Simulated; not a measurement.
# Structure relaxation of Be3PdCl3

These are results of DFT PBE, scalar-relativistic, plane waves, PAW, not measurements. Cutoff 420 eV, Γ-centred k mesh, Gaussian smearing, no spin polarisation in the final step.

The start puts Be3PdCl3 on the sites of a reported Ca3PCl3 cell (Pm-3m, No. 221), with Pd in place of P, Be in place of Ca, at a guessed volume.

```
CELL_PARAMETERS angstrom
4.94698 0.00000 0.00000
0.00000 4.94698 0.00000
0.00000 0.00000 4.94698
ATOMIC_POSITIONS crystal
Be 0.50000 0.00000 0.00000
Be 0.00000 0.50000 0.00000
Be 0.00000 0.00000 0.50000
Pd 0.00000 0.00000 0.00000
Cl 0.00000 0.50000 0.50000
Cl 0.50000 0.00000 0.50000
Cl 0.50000 0.50000 0.00000
```

Cell and atoms relax at zero pressure; the relaxation can't lower the symmetry of the start. After a coarse first stage the cell is made exact in the group found at 0.06 Å.

Energies over the elements count from the elements' standard structures at the same level (Cl₂ as a molecule), with no empirical corrections.

Q: Describe the relaxed structure.

A: It keeps Pm-3m (No. 221). Conventional cell: a = 4.755 Å. Be has 2 Pd at 2.38 Å and 4 Cl at 2.38 Å; Pd is coordinated by 6 Be at 2.38 Å; around Cl lie 4 Be at 2.38 Å.

Space group Pm-3m (No. 221). a = 4.755 Å, b = 4.755 Å, c = 4.755 Å, α = 90.00°, β = 90.00°, γ = 90.00°
```
atom site symmetry x y z
  Be    3d    4/mm.m  0.5000  0.0000  0.0000
  Pd    1a m-3m  0.0000  0.0000  0.0000
  Cl    3c    4/mm.m  0.0000  0.5000  0.5000
```

Q: What are its volume, energy, density and gap?

A: The volume per atom is 15.36 Å³, the density is 3.70 g/cm³ and the energy over the elements is -0.21 eV/atom. The gap on the 8×8×8 mesh is 0 eV (a metal).

The final run used a 8×8×8 mesh on its 7-atom cell and 0.10 eV smearing. The k mesh leaves about 4 meV/atom of noise in metals. Symmetry constrained the relaxation, so the result can be a saddle point.

Cost: 3 runs of about 0.38 core-minutes in all, on Intel Xeon Platinum 8488C (Sapphire Rapids) (shared hosts).